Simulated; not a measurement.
# MnO (Pm-3m): notebook, part 2 of 2

Earlier steps stand in the parts before.

## Step 5: Single point, PBE, collinear spin, ferromagnetic start

Contents of input.yaml:

```yaml
crystal:
  lattice:
    - [2.67238866, 0.0, 0.0]
    - [0.0, 2.67238866, 0.0]
    - [0.0, 0.0, 2.67238866]
  atoms:
    - { symbol: Mn, position: [0.0, 0.0, 0.0], spin: 5.5 }
    - { symbol: O, position: [0.5, 0.5, 0.5] }
hamiltonian:
  xc: pbe
  pseudopotentials: { kind: paw }
magnetization:
  spin_polarized: true
kpoints:
  mp_grid: { grid: [10, 10, 10] }
scf:
  occupations: { method: fermi_dirac, width: 0.05 }
output:
  forces: true
  stress: true
  eigenvalues: true
  write_density: true
  write_potential: true
  elf: true
  volumetric_format: npy
```

Potentials or basis: built-in PAW.

Run with:

```bash
$ dft run input.yaml --threads 2 --pin off --max-ram 5632MiB --backend cpu --events-out ev --progress --plain --runs-dir out
```

The program printed:

```text
Warning: where an SCF of this run starts from atoms to list the orders of its open shells, Mn (site 0, from 0) starts with 5.00 μB on its 3d shell, in the place of the 5.50 μB that the deck gives it: its open shells can hold no more by Hund's first rule. To start from spheres of the given moment, type scf.initial_density.shell_occupations: []
Warning: RAYON_NUM_THREADS=2 ignored (pool sized by the plan → 2); use --threads N
Engine: dft, aarch64-unknown-linux-gnu
Pseudopotentials: kind: paw
Pseudopotential: Mn, paw, valence charge 15, recommended cutoff 420 eV (normal), Mn.paw
Pseudopotential: O, paw, valence charge 6, recommended cutoff 420 eV (normal), O.paw
Functional definition: PBE
  parameter kappa = 0.804
  parameter beta = 0.06672455060314922
  exchange = pbe_x(kappa = kappa, mu = beta*pi^2/3)
  correlation = pbe_c(beta = beta)
Crystal: 2 atoms, lattice volume = 19.085 Å³
Basis set: ecut = 420 eV, 365 PW (Γ), exchange–correlation on 36×36×36 points (8 copies of the dense FFT grid, shifted against one another)
Bands: 18, of which v1, the nominal top of the filled ones, is band 11 counted from 1 (10 counted from 0)
Symmetry: 48 space group operations
Space group: Pm-3m (ITA 221), of the structure as read, at distance tolerance 2.7e-5 Å
Magnetic group: BNS 221.92 (UNI 1594), of the structure as read, at distance tolerance 2.7e-5 Å
k-points: 56 of 1000
Non-local potential: Mn, projectors of the file, l = 0: 3, l = 1: 2, l = 2: 3, l = 3: 1
Non-local potential: O, projectors of the file, l = 0: 2, l = 1: 2, l = 2: 1
PAW form: soft (Blöchl's): semilocal exchange-correlation on the pseudo side does not see the compensation charge
PAW one-centre angular grid: Mn, 590 points (default); XC on 64 Gauss nodes
PAW one-centre angular grid: O, 110 points (default); XC on 64 Gauss nodes
Initial density: superposition of atomic densities (chi_scale 0.1, normalization cell, long waves kept (reshape's long-wave potential 0.00 eV rms))
Starting moments: Σ|m| = 5.5 μB on 1 of 2 sites
Initial wavefunctions: pseudopotential atomic-orbital guess
Functional: x = pbe(κ = 0.804, μ = 0.2195149727645171), c = pbe(β = 0.06672455060314922)
SCF iter   1: F=—  HF=-4465.268126 eV  |F-HF|=—  |Δ(HF+E_count)|=         —  Δρ=1.73e-1 (↑8.29e-2 ↓1.73e-1)  dr2=9.23e0  dr2_m=9.53e-1  M=3.621 μB ∫|m|=3.751 μB  β_m=0.30  ethr=3.10e-3  ⟨swp⟩=3.7  Hψ=7990  notcnv=0
Mixer restart at iter 1: flushing history
preconditioner: auto → none  [metal: Δε(μ)=0.008 eV  Ē_g=14.813 eV  σ=0.050 eV  W_gap=0.04  n_scr=6 (ndim 8)  ℏωp=30.6 eV  f_vac=0.000  D(μ)=1.77/eV (n_scr^D=26)  sad-step TF]
SCF iter   2: F=—  HF=-4465.004780 eV  |F-HF|=—  |Δ(HF+E_count)|=   2.63e-1  Δρ=6.71e-2 (↑1.80e-2 ↓6.71e-2)  dr2=1.09e0  dr2_m=1.78e-1  M=4.100 μB ∫|m|=4.100 μB  β_m=0.37  ethr=3.10e-3  ⟨swp⟩=3.7  Hψ=4954  notcnv=0  defer=204
SCF iter   3: F=—  HF=-4465.040484 eV  |F-HF|=—  |Δ(HF+E_count)|=   3.57e-2  Δρ=3.06e-2 (↑1.92e-2 ↓3.06e-2)  dr2=1.07e-1  dr2_m=8.86e-2  M=4.122 μB ∫|m|=4.122 μB  β_m=0.60  ethr=3.10e-3  ⟨swp⟩=2.1  Hψ=3392  notcnv=0  defer=208
SCF iter   4: F=—  HF=-4465.046961 eV  |F-HF|=—  |Δ(HF+E_count)|=   6.48e-3  Δρ=1.26e-2 (↑1.26e-2 ↓2.79e-3)  dr2=2.04e-2  dr2_m=7.62e-3  M=4.204 μB ∫|m|=4.205 μB  β_m=0.53  ethr=5.11e-4  ⟨swp⟩=2.6  Hψ=3842  notcnv=0  defer=208
SCF iter   5: F=—  HF=-4465.040801 eV  |F-HF|=—  |Δ(HF+E_count)|=   6.16e-3  Δρ=3.71e-3 (↑3.71e-3 ↓2.91e-3)  dr2=4.66e-3  dr2_m=5.64e-4  M=4.167 μB ∫|m|=4.168 μB  β_m=0.76  ethr=9.72e-5  ⟨swp⟩=2.4  Hψ=3918  notcnv=0  defer=208
SCF iter   6: F=—  HF=-4465.041626 eV  |F-HF|=—  |Δ(HF+E_count)|=         —  Δρ=1.60e-3 (↑1.60e-3 ↓1.05e-3)  dr2=6.77e-4  dr2_m=1.44e-4  M=4.178 μB ∫|m|=4.180 μB  β_m=0.76  ethr=2.22e-5  ⟨swp⟩=2.4  Hψ=3389  notcnv=0  defer=208
Mixer restart at iter 6: flushing history
SCF iter   7: F=—  HF=-4465.041890 eV  |F-HF|=—  |Δ(HF+E_count)|=   2.64e-4  Δρ=2.04e-3 (↑2.04e-3 ↓9.89e-4)  dr2=1.32e-3  dr2_m=5.03e-5  M=4.179 μB ∫|m|=4.180 μB  β_m=0.48  ethr=3.23e-6  ⟨swp⟩=2.0  Hψ=4090  notcnv=0  defer=209
SCF iter   8: F=—  HF=-4465.041547 eV  |F-HF|=—  |Δ(HF+E_count)|=   3.43e-4  Δρ=4.09e-4 (↑4.09e-4 ↓3.26e-4)  dr2=2.59e-5  dr2_m=1.55e-5  M=4.180 μB ∫|m|=4.181 μB  β_m=0.78  ethr=3.23e-6  ⟨swp⟩=2.7  Hψ=3350  notcnv=0  defer=208
SCF iter   9: F=—  HF=-4465.041580 eV  |F-HF|=—  |Δ(HF+E_count)|=   3.28e-5  Δρ=1.25e-4 (↑1.25e-4 ↓1.11e-4)  dr2=1.17e-6  dr2_m=1.92e-6  M=4.184 μB ∫|m|=4.185 μB  β_m=0.89  ethr=1.23e-7  ⟨swp⟩=2.1  Hψ=2704  notcnv=0  defer=208
SCF iter  10: F=—  HF=-4465.041582 eV  |F-HF|=—  |Δ(HF+E_count)|=   1.63e-6  Δρ=1.50e-4 (↑1.50e-4 ↓6.43e-5)  dr2=2.06e-6  dr2_m=1.46e-6  M=4.186 μB ∫|m|=4.187 μB  β_m=0.89  ethr=5.56e-9  ⟨swp⟩=2.2  Hψ=2862  notcnv=0  defer=208
SCF iter  11: F=—  HF=-4465.041581 eV  |F-HF|=—  |Δ(HF+E_count)|=   1.06e-6  Δρ=6.09e-5 (↑6.09e-5 ↓4.25e-5)  dr2=2.75e-7  dr2_m=3.91e-7  M=4.186 μB ∫|m|=4.187 μB  β_m=0.78  ethr=5.56e-9  ⟨swp⟩=2.1  Hψ=3171  notcnv=0  defer=208
SCF iter  12: F=—  HF=-4465.041581 eV  |F-HF|=—  |Δ(HF+E_count)|=   1.38e-8  Δρ=1.30e-5 (↑1.30e-5 ↓8.54e-6)  dr2=1.24e-8  dr2_m=1.71e-8  M=4.185 μB ∫|m|=4.187 μB  β_m=0.89  ethr=1.31e-9  ⟨swp⟩=2.2  Hψ=2606  notcnv=0  defer=208
SCF iter  13: F=-4465.041581 eV  HF=-4465.041581 eV  |F-HF|=1.18e-11  |Δ(HF+E_count)|=   2.52e-9  Δρ=6.81e-7 (↑6.81e-7 ↓6.04e-7)  dr2=2.04e-11  dr2_m=5.99e-11  M=4.185 μB ∫|m|=4.187 μB  ethr=5.88e-11  ⟨swp⟩=9.1  Hψ=11625  notcnv=0
SCF 1 converged in 13 iterations: F = -4465.041581 eV  dr2 = 2.04e-11
SCF converged after 13 iterations
Magnetization: 4.1854 μB (12.5927 up, 8.4073 down)
Absolute magnetization: 4.1867 μB (∫|ρ↑−ρ↓|, with the PAW one-centre terms)
Spin contamination: 0.0285 ħ² per cell (⟨S²⟩ above its minimum at these occupations)
Per-site moments (μB) at R_I (Å): [(3.6949176878109724, 0.9546720431925003), (0.13618147143611525, 0.9546720431925003)]
Free energy (F): -4465.041581 eV
Harris-Foulkes:  -4465.041581 eV  (|F-HF|=1.18e-11)
Internal energy: -4465.025107 eV  (E = F + TS)
E sigma→0 (E₀):  -4465.033344 eV
Entropy (-TS):   -0.016474 eV (-8.237 meV/atom)
Fermi energy:    15.223559 eV
--- Per-component energies (eV) ---
  E_band       = -200.831458
  E_kinetic    = 477.076150
  E_local      = -2020.672141  (includes V_loc(G=0)·N_el)
  E_nonlocal   = 301.039364
  E_hartree    = 811.906710
  E_xc         = -185.481226
  E_vxc        = -237.066106  (∫ρ·V_xc dr)
  E_paw        = -1464.886262  (= ΣΔE_a)
  E_vpaw       = -345.024683  (= ΣTr[D̂ρ^β])
  E_aug_tail   = 0.002410  (compensation charges beyond the density's cutoff)
  E_ewald      = -2384.010111
  E_smearing   = -0.016474  (= −TS)
  E_closure    = 0.000000  (closes the sum)
  Σ components = -4465.041581   (vs F -4465.041581, Δ=0.00e0)
--- Forces (eV/Å), atoms counted from 1 ---
  atom   1  Mn     0.00000000    -0.00000000    -0.00000000
  atom   2  O      0.00000000     0.00000000     0.00000000
  max |Σ_I F_I| component: 2.81e-29 eV/Å
--- Stress (GPa, compression-positive) ---
        5.589371       0.000000       0.000000
        0.000000       5.589371       0.000000
        0.000000       0.000000       5.589371
  P = ⅓ Tr σ = 5.5894 GPa (55.894 kbar)
--- Band table (eV; the first three rows and the last of 112) ---
  k-point 0 ↑: bands = ["-65.8606", "-34.5333", "-34.5333", "-34.5333", "-5.0500", "11.1586", "11.1586", "12.2042", "12.2042", "12.2042", "13.8770", "13.8770", "13.8770", "15.5556", "30.2016", "30.2016", "34.3894", "34.3894"]
  k-point 1 ↑: bands = ["-65.8586", "-34.5523", "-34.5317", "-34.5317", "-4.9535", "10.6251", "11.1975", "11.9982", "11.9982", "12.1921", "13.8865", "14.1009", "14.1009", "16.2208", "29.5893", "30.1895", "34.2266", "34.2266"]
  k-point 2 ↑: bands = ["-65.8534", "-34.6018", "-34.5275", "-34.5275", "-4.6883", "9.2872", "11.3013", "11.5936", "11.5936", "12.6700", "13.9116", "14.5592", "14.5592", "17.4546", "28.0801", "30.1538", "33.7168", "33.7168"]
  k-point 55 ↓: bands = ["-61.5459", "-30.5256", "-30.5256", "-30.5256", "-2.2601", "8.9024", "8.9024", "8.9024", "18.5997", "18.5997", "18.8177", "18.8177", "18.8177", "23.0431", "23.0431", "23.0431", "33.1591", "36.7925"]
```

v_z.tsv:

```text
# z_ang	v_es[eV]	v_tot_up[eV]	v_tot_dn[eV]
# format = dft-planar-average/11
# xc	pbe
# density_cutoff_ev	1680
# datasets	Mn=:simpson_from_first_knot:soft	O=:simpson_from_first_knot:soft
# lattice	2.672388660	0.000000000	0.000000000
# lattice	0.000000000	2.672388660	0.000000000
# lattice	0.000000000	0.000000000	2.672388660
# sites	2
# site	25	0.000000000	0.000000000	0.000000000
# site	8	1.336194330	1.336194330	1.336194330
0.000000	4.034433e-2	-1.390055e1	-1.233425e1
0.148466	5.833162e-1	-1.310689e1	-1.162958e1
0.296932	2.247155e0	-1.100281e1	-9.587081e0
0.445398	4.850298e0	-7.941198e0	-6.547140e0
0.593864	7.940435e0	-4.463144e0	-3.176656e0
0.742330	9.806992e0	-2.445053e0	-1.422059e0
[... 10 lines left out ...]
2.375457	2.247155e0	-1.100281e1	-9.587081e0
2.523923	5.833162e-1	-1.310689e1	-1.162958e1
```

It took 2.5 s on 2 threads of Arm Neoverse V2, shared host; peak memory 0.3 GiB.

What came out:

```yaml
Free_energy: -4465.0416 eV
Pressure: 5.6 GPa
Band_gap_on_the_k_mesh: none (metal or under the smearing width)
Net_moment: 4.19 μB per cell
Absolute_moment: 4.19 μB per cell
Site_moments: Mn +3.69; O +0.14 μB
```

Caveat: the pressure holds a Pulay correction of +0.7 GPa for the finite cutoff; a cell with one magnetic atom can't hold antiferromagnetic order, which such compounds often take; semilocal functionals often make such compounds metallic where correlation or magnetic order opens a gap, which also shifts bond lengths.

## Step 6: The runs side by side

```csv
spin,gap on the mesh (eV),pressure (GPa),moment (μB)
off,none,-28.1,-
"collinear, ferromagnetic start",none,5.6,4.19
"collinear, random start",none,5.6,4.19
```

Alike in all rows: task single point; level PBE; potentials or basis built-in PAW; cell as given; k mesh 10 × 10 × 10; cutoff (eV) 420; smearing fermi-dirac 0.05 eV.

Every run on the cell as given and a fine mesh finds a metal.

Caveats: semilocal functionals often make such compounds metallic where correlation or magnetic order opens a gap, which also shifts bond lengths; a cell with one magnetic atom can't hold antiferromagnetic order, which such compounds often take (some runs); the pressure on the cell as given is tens of GPa (some runs); an odd number of electrons without spin polarisation forces a metal (some runs); a magnetic or distorted state may lie lower (some runs).

Total energies depend on the potentials used, so only differences within one code and one set of settings carry meaning.
